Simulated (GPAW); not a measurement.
Runs of GPAW 26.7.0 on AlCl. Symmetry: Fm-3m, No. 225, cubic system. The conventional cell has a = 5.697 Å, b = 5.697 Å, c = 5.697 Å, α = 90.00°, β = 90.00°, γ = 90.00°. Al (site symmetry m-3m) has 6 Cl at 2.85 Å as nearest neighbours. Cl (site symmetry m-3m) has 6 Al at 2.85 Å as nearest neighbours. The cell was built by a generator and needn't be a form met in nature.

```tsv
task	level	potentials or basis	cell	k mesh	cutoff (eV)	smearing	maxiter	convergence	response ecut	kernel	response k mesh	mesh quality	gap on the mesh (eV)	pressure (GPa)	relaxed volume (Å³/atom)
dielectric tensor	LDA	the program's PAW data sets (release 1.2.1) made for this functional, pw	as given	7 × 7 × 7	400	fermi-dirac 0.001 eV	150	-	80 eV	LR0.3	20 × 20 × 20	not flagged	(b)	-	-
relaxation of cell and atoms	r2SCAN	GPAW PAW data sets (gpaw-data 1.2.1), pw	relaxed	8 × 8 × 8	600	fermi-dirac 0.05 eV	150	density=1e-05 forces=0.0001	-	-	-	not flagged	0.72	0.1	(c)
relaxation of cell and atoms	PBE	GPAW PAW data sets (gpaw-data 1.2.1), pw	relaxed	8 × 8 × 8	600	fermi-dirac 0.05 eV	150	density=1e-05 forces=0.0001	-	-	-	not flagged	0.59	0.1	28.13
relaxation of cell and atoms	revPBE	the program's PAW data sets (release 1.2.1) made for this functional, pw	relaxed	8 × 8 × 8	600	fermi-dirac 0.05 eV	150	density=1e-05 forces=0.0001	-	-	-	not flagged	0.91	0.0	29.64
relaxation of cell and atoms	LDA	the program's PAW data sets (release 1.2.1) made for this functional, pw	relaxed	8 × 8 × 8	600	fermi-dirac 0.05 eV	150	density=1e-05 forces=0.0001	-	-	-	not flagged	(a)	0.1	(d)
electron localisation function	PBE	GPAW PAW data sets (gpaw-data 1.2.1), pw	as given	4 × 4 × 4	510	fermi-dirac 0.01 eV	150	-	-	-	-	coarse	0.52	4.3	-
relaxation of cell and atoms	PBE+D3(BJ)	GPAW PAW data sets (gpaw-data 1.2.1), pw	relaxed	8 × 8 × 8	600	fermi-dirac 0.05 eV	150	density=1e-05 forces=0.0001	-	-	-	not flagged	0.89	0.0	29.87
```

Alike in all rows: no spin polarisation.

Task: Fill in the values left out.

Result: (a) 0.20; (b) 0.82; (c) 28.18; (d) 24.78.

Caveats: some runs use coarse meshes; the real-space grid changes only in steps as the cell moves (some runs); the volume moved by over 15 % at a fixed basis, so the end points are rough (some runs); the long-wavelength limit can be off by a per cent or two (some runs); the PAW data sets were made with another functional, which shifts forces and pressure a little (some runs); the cutoff is short for stress and forces, so pressures can be off by a GPa or more (some runs).

A k mesh can miss the band edges.

Not every run made on this cell is shown here.

Timing: 7 timed runs behind this (inputs of 2 atoms) needed 7.6 s to 3.1 min of wall time each (median 66 s), on one thread of various Arm Neoverse and Intel Xeon processors. Of these: LDA cell relaxation, 37 s; PBE cell relaxation, 51 s; revPBE cell relaxation, 66 s; PBE+D3(BJ) cell relaxation, 1.8 min; r2SCAN cell relaxation, 3.1 min. This isn't a like-for-like benchmark. The hosts were shared with other jobs, which can slow a run.
